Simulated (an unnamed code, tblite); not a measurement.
## A script for Rb2IBr (GFN1-xTB)

These are simulated results from tblite 0.8.0, not measurements. The cell was built from a prototype and was relaxed with r2SCAN in plane waves (unnamed code). It may be hypothetical. All runs are without spin polarisation.

The symmetry is R-3m (No. 166, trigonal); conventional cell a = 5.054 Å, c = 24.856 Å, 45.81 Å³ an atom. Br is surrounded by 6 Rb at 3.50 Å; I is surrounded by 6 Rb at 3.66 Å; Rb is surrounded by 3 Br at 3.50 Å and 3 I at 3.66 Å.

tblite solves periodic systems at the zone centre alone, so the script builds a cluster of 2×2×1 conventional cells (48 atoms), which folds in a coarse mesh of k points.

Input script:

```python
import json
from ase import Atoms
from ase.build import make_supercell
from ase.units import Bohr, GPa, Hartree
from tblite.interface import Calculator

atoms = Atoms(['Br', 'I', 'Rb', 'Rb'],
              cell=[[2.52675632, 1.45882344, 8.28548858], [-2.52675632, 1.45882344, 8.28548858], [0.0, -2.91764689, 8.28548858]],
              scaled_positions=[[1.0, 0.0, 0.0], [0.5, 0.5, 0.5], [0.255732314, 0.255732314, 0.255732314], [0.744267686, 0.744267686, 0.744267686]],
              pbc=True)
cluster = make_supercell(atoms, [[2, -2, 0], [0, 2, -2], [1, 1, 1]])
calc = Calculator('GFN1-xTB', cluster.numbers, cluster.positions / Bohr, lattice=cluster.cell[:] / Bohr, periodic=cluster.pbc)
calc.set('temperature', 0.02 / Hartree)
calc.set('max-iter', 150)
res = calc.singlepoint()
levels = res.get('orbital-energies') * Hartree
nv = round(res.get('orbital-occupations').sum() / 2)
cells = len(cluster) // len(atoms)
out = {'energy_per_cell': res.get('energy') * Hartree / cells, 'homo': levels[nv - 1], 'lumo': levels[nv],
       'stress': (-res.get('virial') * Hartree / cluster.get_volume() / GPa).tolist(), 'charges': res.get('charges')[:len(atoms)].tolist(), 'electrons': 2 * nv / cells}
json.dump(out, open('results.json', 'w'))
for key, value in out.items():
    print(key, value)
```

Command: `python run.py`.

The log:

```
------------------------------------------------------------
  cycle        total energy    energy error   density error
------------------------------------------------------------
      1     -104.2825014753  -1.0411725E+02   5.6006796E-01
      2     -72.35850510534   3.1923996E+01   4.4323061E-01
      3      1834.338929848   1.9066974E+03   2.2350616E+00
      4     -73.08559011144  -1.9074245E+03   3.6247443E-01
      5     -99.63304652985  -2.6547456E+01   1.3299136E-01
      6     -102.3279727900  -2.6949263E+00   9.3470138E-02
      7     -102.5655412232  -2.3756843E-01   8.9185974E-02
      8     -105.2456142747  -2.6800731E+00   2.1682869E-02
      9     -105.2158911179   2.9723157E-02   2.0560355E-02
     10     -105.2108392428   5.0518751E-03   1.5568948E-02
     11     -105.2181541966  -7.3149538E-03   1.2573687E-02
     12     -105.2332637665  -1.5109570E-02   9.3559858E-03
     13     -105.2471269082  -1.3863142E-02   3.2691830E-03
     14     -105.2499502361  -2.8233279E-03   4.7182127E-04
     15     -105.2499563232  -6.0871002E-06   9.7988946E-05
     16     -105.2499589379  -2.6147126E-06   3.5804364E-05
     17     -105.2499589389  -9.7361408E-10   1.9720694E-05
------------------------------------------------------------

energy_per_cell -238.66643847788285
homo 26.89136998430432
lumo 27.664562742834047
stress [[-1.7838695320516453, -0.0118824484400306, 0.0005075239473587791], [-0.01188244844003061, -1.7975861079932254, 0.0003461013627319065], [0.0005075239473587795, 0.0003461013627318722, -2.3795363314488105]]
charges [-0.5580163467135384, -0.5244657968954677, 0.5397832143692258, 0.5392252587435749]
electrons 16.0
```

The cycle table is in hartree for the whole cluster, and the lines after it are in eV (the energy for one cell). The printed stress is in GPa and positive in compression, and the pressure is its mean diagonal.

GFN1-xTB gives a gap of 0.77 eV. On the same cell, plane-wave PBE (unnamed code, 6×6×6 k points and the special points) gives a gap of 3.79 eV and r2SCAN a gap of 4.37 eV; on shared hosts these took about 10 and 24 core-seconds on the 4-atom cell. Spin-orbit coupling, left out in all these runs, can cut or reorder the gap by tenths of an eV, up to about 1 eV with Pb or Bi. xTB was fitted to molecules, so gaps, charges and pressures of solids can be far off, and the gap also depends on the size of the cluster.

The same script was run on cells scaled at fixed shape and fractional coordinates:

```
volume (Å³/atom)  energy (meV/atom)  pressure (GPa, positive in compression)  gap (eV)
           40.31              -54.6                                    -1.03      1.13
           43.06              -31.3                                    -1.63      0.94
           45.81                0.0                                    -1.99      0.77
           48.56               36.2                                    -2.21      0.63
           51.31               75.4                                    -2.36      0.52
```

The minimum lies beyond the smallest of these volumes.

xTB was fitted mostly to molecules, and a small cluster samples few k points, so gaps, pressures and kinks along a curve can be far from a solid's.

Spin-orbit coupling is left out, which matters wherever the heavy atoms make up the band edges.
